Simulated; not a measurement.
**rocksalt-structured LuN**

Level of theory: DFT, PBE with spin–orbit coupling, two-component spinors; plane waves to 420 eV with PAW datasets, Γ-centred 12×12×12 mesh, 0.05 eV Gaussian smearing; PAW files: the program's generated set soft_2.

```
CELL_PARAMETERS angstrom
0.00000 2.37840 2.37840
2.37840 0.00000 2.37840
2.37840 2.37840 0.00000
ATOMIC_POSITIONS crystal
Lu 0.50000 0.50000 0.50000
N 0.00000 0.00000 0.00000
```

The start was a prototype's sites filled with these elements; the Crystallography Open Database holds the compound in this structure.

Cell and atoms are those of this level's equilibrium.

The cell has space group Fm-3m (read at 0.01 Å). In it the stress is 0.00, 0.00, 0.00, 0.00, 0.00, 0.00 GPa and the largest force component 0.000 eV/Å. Each change below starts from this cell, without further relaxation. Stress is in GPa, positive in compression, in the order xx, yy, zz, yz, xz, xy; energies are counted from the cell above and are free energies with the smearing's entropy, which match forces and stress in a metal.

Q: What happens when atom 1 (Lu) is moved by 0.02 Å along y?

A: The energy changes by 0.4 meV per cell, and the force on it along the shift is -0.0437 eV/Å (−F/u = 2.19 eV/Å²). Stress: -0.02, 0.08, -0.02, 0.00, 0.00, 0.00.
| atom | Fx (eV/Å) | Fy | Fz |
| --- | --- | --- | --- |
| Lu1 | 0.000 | -0.044 | 0.000 |
| N2 | 0.000 | 0.044 | 0.000 |

Q: A single strain component, atoms carried along, gave the stress -1.51, -6.29, -1.51, 0.00, 0.00, 0.00. Which component, and about how large?

A: An engineering strain of 2 % in yy; the energy changes by 11.0 meV per cell.

Time and hardware: 3 timed runs behind this (inputs of 2 atoms) needed 14 to 32 s of wall time each, on 4 threads of Arm Neoverse V1. Launch command: `dft run input.yaml --threads 4 --pin off --max-ram 8192MiB --backend cpu --events-out ev --progress --plain --runs-dir out`. The hosts were shared, and the program was a development build.
